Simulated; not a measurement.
The calculation used an electronic-structure code, DFT PBE, scalar-relativistic, plane waves, PAW. All cells share a 420 eV cutoff and Γ-centred k meshes spaced at most about 0.3 Å⁻¹ (about 0.25 or finer for metals, 2π included). No spin polarisation.

These are static total energies at zero pressure.

Question: Order these relaxed structures of Zn₂Sn₅N by energy, lowest first, with the energy over the lowest of them.
A. Space group P-4m2 (No. 115), tetragonal, a = 3.385 Å, c = 16.281 Å. Zn is surrounded by 2 N at 1.94 Å, 2 Sn at 2.92 Å, 4 Zn at 3.05 Å and 4 Zn at 3.39 Å; Sn on a site of symmetry 2mm has 12 Sn at 3.32–3.47 Å; around Sn on a second site of symmetry 2mm lie 2 Zn at 2.92 Å and 8 Sn at 3.32–3.39 Å; N is surrounded by 4 Zn at 1.94 Å; 1 more site not described.
B. Space group P-3m1 (No. 164), trigonal, a = 3.325 Å, c = 18.203 Å. Zn is surrounded by 3 N at 2.17 Å, 3 Zn at 2.78 Å and 3 Sn at 3.08 Å; around Sn on a site of symmetry 3m lie 12 Sn at 3.32–3.44 Å; Sn on a site of symmetry -3m has 12 Sn at 3.32–3.44 Å; around N lie 6 Zn at 2.17 Å; 1 more site not described.
C. Space group P4/mmm (No. 123), tetragonal, a = 3.881 Å, c = 12.449 Å. Zn is surrounded by 2 N at 1.94 Å, 4 Zn at 2.74 Å and 4 Sn at 3.34 Å; around Sn on a site of symmetry 4mm lie 8 Sn at 3.19–3.33 Å; Sn on a second site of symmetry 4mm is surrounded by 4 Sn at 3.19 Å, 4 Zn at 3.34 Å and 1 Sn at 3.51 Å; N has 4 Zn at 1.94 Å; 1 more site not described.
D. Space group I4/mmm (No. 139), tetragonal, a = 5.719 Å, c = 11.705 Å. Zn has 2 N at 2.86 Å and 4 Sn at 2.86–2.93 Å; Sn on a site of symmetry 4mm is surrounded by 1 N at 2.02 Å, 4 Sn at 3.00 Å and 4 Zn at 3.50 Å; around Sn on a site of symmetry -4m2 lie 2 Zn at 2.93 Å and 4 Sn at 3.00 Å; N has 2 Sn at 2.02 Å and 4 Zn at 2.86 Å; 1 more site not described.

Answer: A (0 meV/atom), B (37 meV/atom), C (118 meV/atom), D (224 meV/atom). Counting Sn or Zn atoms around N (for each partner element, those within 1.25 times its shortest distance or 1.15 times the sum of covalent radii, where it is the nearest in units of that sum or under 1.3): A has N 4; B has N 6; C has N 4; D has N 2. Origin: A, invented, then shaken at random and relaxed again; B, C and D, invented. Even the lowest of the cells shown lies +0.13 eV/atom against the elements.

Cells relaxed within their symmetry can be saddle points. Some types were kept out of the candidates beforehand, so the set may lack a known form.
